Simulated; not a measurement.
## TeO2 (fluorite structure)

The computed numbers are results of PBEsol, scalar-relativistic (no spin polarisation) in a plane-wave PAW code at 420 eV, Γ-centred 10×10×10 mesh, 0.05 eV Gaussian smearing; PAW files: the program's generated set soft_2.

```cif
data_structure
_symmetry_space_group_name_H-M 'P 1'
_symmetry_Int_Tables_number 1
_cell_length_a 3.7645
_cell_length_b 3.7645
_cell_length_c 3.7645
_cell_angle_alpha 60.000
_cell_angle_beta 60.000
_cell_angle_gamma 60.000
_cell_volume 37.72
loop_
_atom_site_label
_atom_site_type_symbol
_atom_site_fract_x
_atom_site_fract_y
_atom_site_fract_z
_atom_site_occupancy
Te1 Te 0.00000 0.00000 0.00000 1
O1 O 0.25000 0.25000 0.25000 1
O2 O 0.75000 0.75000 0.75000 1
```

This is a trial structure; measured cells of the compound in the Crystallography Open Database are in space groups Pbca, P41212.

Path: Γ–X–U | K–Γ–L–W–X, with Γ = (0.000, 0.000, 0.000), X = (0.500, 0.000, 0.500), U = (0.625, 0.250, 0.625), K = (0.375, 0.375, 0.750), L = (0.500, 0.500, 0.500), W = (0.500, 0.250, 0.750) in reciprocal vectors of the calculation's cell.

Task: Is it a metal or an insulator, and if it has a gap, where are the band edges on this path?

Result: An insulator with a gap of 0.72 eV on the path, the valence band topping at L and the conduction band bottoming between Γ and X; the smallest direct gap is 2.59 eV.

Bands as a text map, energy in eV from the Fermi level (dashes), each leg drawn with the same width:
```
  2.86 |   *              *         *            *      
  2.57 |              **   **      **                   
  2.29 |  *          *                            *     
  2.00 |            *      ***    **               *    
  1.71 | *         *         *   **                     
  1.43 |*         *         ******                  *   
  1.14 | *       *                                   *  
  0.86 |  *    **                                     **
  0.57 |   * **                                         
  0.29 |    *                                           
  0.00 |------------------------------------------------
 -0.29 |                              ***               
 -0.57 |                             *   **             
 -0.86 |                 *          *      *            
 -1.14 |                * *                 *****       
 -1.43 |              **   *       *             *      
 -1.71 |       *******                            ******
 -2.00 |      ******  ****  *     *          ***********
 -2.29 |    *********     *                 *        ***
 -2.57 |   ***    *  ***   *               **           
 -2.86 |   *       *    *   **   *         *        *   
 -3.14 |  * *       *    *   *            *             
 -3.43 | *           *        *          **        *    
 -3.71 |*  *          **  *   ******     *              
 -4.00 |                   * *      *****         *     
 -4.29 |  *             *   *                           
 -4.57 | *                  **                   *      
 -4.86 |*                *    ****                      
        Γ      X      UK       Γ       L       W       X
```

Within 0.6 eV of the edges the projected states are 78 % O 2p at the top of the valence band and 73 % Te 5p at the bottom of the conduction band. 

Semilocal functionals underestimate band gaps, commonly by a third or more. No spin–orbit coupling, a notable omission for heavy elements. A displaced or strained copy of the relaxed cell lay 9.9 meV/atom lower, so the structure isn't a true minimum at this level.

Of two timed runs behind this (PBEsol single point; inputs of 3 atoms), the shorter needed 3.2 s of wall time and the longer 3.6 s, on 4 threads (processor not recorded). The program was a development build.
